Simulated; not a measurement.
**Cd₃O₂: a bulk modulus from differences**

The structure comes from a proposed guess, relaxed at this level; another structure or a mixture of phases may lie lower.

These are results of DFT PBE, scalar-relativistic, plane waves, PAW, not measurements. Settings of the last relaxation (5-atom cell): 420 eV, 12×12×12 k points, Gaussian smearing of 0.10 eV, no spin polarisation.

Space group R-3m:H (No. 166). a = 3.366 Å, b = 3.366 Å, c = 23.739 Å, α = 90.00°, β = 90.00°, γ = 120.00°
| atom | site | symmetry | x | y | z |
| --- | --- | --- | --- | --- | --- |
| Cd | 6c | 3m | 0.0000 | 0.0000 | 0.7845 |
| Cd | 3a | -3m | 0.0000 | 0.0000 | 0.0000 |
| O | 6c | 3m | 0.6667 | 0.3333 | 0.7247 |

The cell was set to several volumes, with shape and atoms relaxed at each where symmetry leaves them free. Pressure is positive in compression, and energies count from the lowest row. No row has a gap on its mesh.

```csv
row,V (Å³/atom),P (GPa),ΔE (meV/atom)
1,13.668,16.08,82.0
2,14.134,10.90,43.0
3,14.600,?,?
4,15.066,2.98,4.1
5,15.531,-0.03,0.0
6,15.997,-2.54,3.9
7,16.463,-4.60,14.5
8,17.085,-6.77,36.8
```

Problem. Find B = −V·ΔP/ΔV from rows 4 and 6 and from rows 1 and 2, and from the two its slope B′ and its value B0 at zero pressure.

Solution. Rows 4 and 6 give −(15.066 + 15.997)/2 × (-2.54 − (2.98))/(15.997 − 15.066) = 92.1 GPa at a mean pressure of 0.22 GPa. Rows 1 and 2 give −(13.668 + 14.134)/2 × (10.90 − (16.08))/(14.134 − 13.668) = 154.5 GPa at a mean pressure of 13.49 GPa. So B′ = (154.5 − 92.1)/(13.49 − (0.22)) = 4.70 and B0 = 92.1 − 4.70 × (0.22) = 91.1 GPa. A third-order Birch–Murnaghan fit to all the energies gives B0 = 91.2 GPa and B′ = 5.1.

Problem. Estimate the pressure and energy of row 3.

Solution. From row 5, V0 = 15.531 × (1 + (-0.03)/91.1) = 15.526 Å³/atom. Murnaghan's form P = (B0/B′)·[(V0/V)^B′ − 1] gives (91.1/4.70) × [(15.526/14.600)^4.70 − 1] = 6.50 GPa; the computed pressure is 6.59 GPa, so the estimate is off by -0.09 GPa. The work of compression from row 4, with the mean of the two pressures, gives ΔE = 4.1 + (6.50 + 2.98)/2 × (15.066 − 14.600)/160.2 × 1000 = 17.9 meV/atom (1 eV/Å³ = 160.2 GPa); the computed value is 17.8 meV/atom.

All volumes keep the k mesh of the relaxed cell. A structure relaxed within its symmetry needn't be a true minimum.

Wall-clock times with 5 atoms in the input, where recorded: PBE cell relaxation (2 runs), 39 s to 2.2 min each; PBE fixed-volume relaxation (7 runs), 1.8 to 3.3 min each. They ran on one thread of Arm Neoverse V2. Launch command: `dft run input.yaml --threads 1 --pin off --max-ram 2560MiB --backend cpu --events-out ev --progress --plain --runs-dir out`. Each time covers all that its run computed. The hosts were shared, so the times are rough. The program was a development build.
